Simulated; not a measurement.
The calculation used DFT PBE, scalar-relativistic, plane waves, PAW. All cells share a 420 eV cutoff and Γ-centred k meshes spaced at most about 0.3 Å⁻¹ (2π included). No spin polarisation in the final relaxations.

All energies are static (0 K, no zero-point motion). All come from trial cells, and lower structures may exist.

Question: Order these relaxed structures of CaS by energy, lowest first, with the energy over the lowest of them.
A.

```cif
data_structure
_symmetry_space_group_name_H-M 'P6_3/mmc'
_symmetry_Int_Tables_number 194
_cell_length_a 3.9385
_cell_length_b 3.9385
_cell_length_c 7.0086
_cell_angle_alpha 90.000
_cell_angle_beta 90.000
_cell_angle_gamma 120.000
_cell_volume 94.15
loop_
_atom_site_label
_atom_site_type_symbol
_atom_site_symmetry_multiplicity
_atom_site_Wyckoff_symbol
_atom_site_fract_x
_atom_site_fract_y
_atom_site_fract_z
_atom_site_occupancy
Ca1 Ca 2 c 0.66667 0.33333 0.75000 1
S1 S 2 a 0.00000 0.00000 0.00000 1
```

B.

```cif
data_structure
_symmetry_space_group_name_H-M 'P-6m2'
_symmetry_Int_Tables_number 187
_cell_length_a 3.9115
_cell_length_b 3.9115
_cell_length_c 3.5823
_cell_angle_alpha 90.000
_cell_angle_beta 90.000
_cell_angle_gamma 120.000
_cell_volume 47.47
loop_
_atom_site_label
_atom_site_type_symbol
_atom_site_symmetry_multiplicity
_atom_site_Wyckoff_symbol
_atom_site_fract_x
_atom_site_fract_y
_atom_site_fract_z
_atom_site_occupancy
Ca1 Ca 1 b 0.00000 0.00000 0.50000 1
S1 S 1 c 0.33333 0.66667 0.00000 1
```

Answer: A (0 meV/atom), B (58 meV/atom). Forms: A anti-nickel arsenide type, P6_3/mmc; B tungsten carbide type, P-6m2. Counting S atoms around Ca (those within 1.25 times the shortest such distance or 1.15 times the sum of covalent radii): A has Ca 6; B has Ca 6.

With atoms moved at random, P6_3/mmc came back. Other cells relaxed within their symmetry can be saddle points. The part of the Crystallography Open Database at hand lists CaS in space group No. 225, which no cell shown has. Some candidate types were left out of the draw beforehand, so a known form may be missing.

Time and hardware: of two of the runs behind this (PBE cell relaxation; inputs of 2 to 4 atoms), the shorter took 60 s of wall time and the longer 78 s, on one thread of Intel Xeon at 2.5 GHz (Skylake/Cascade Lake). Launch command: `dft run input.yaml --threads 1 --pin off --max-ram 2560MiB --backend cpu --events-out ev --progress --plain --runs-dir out`. The hosts were shared with other jobs. The program was a development build.
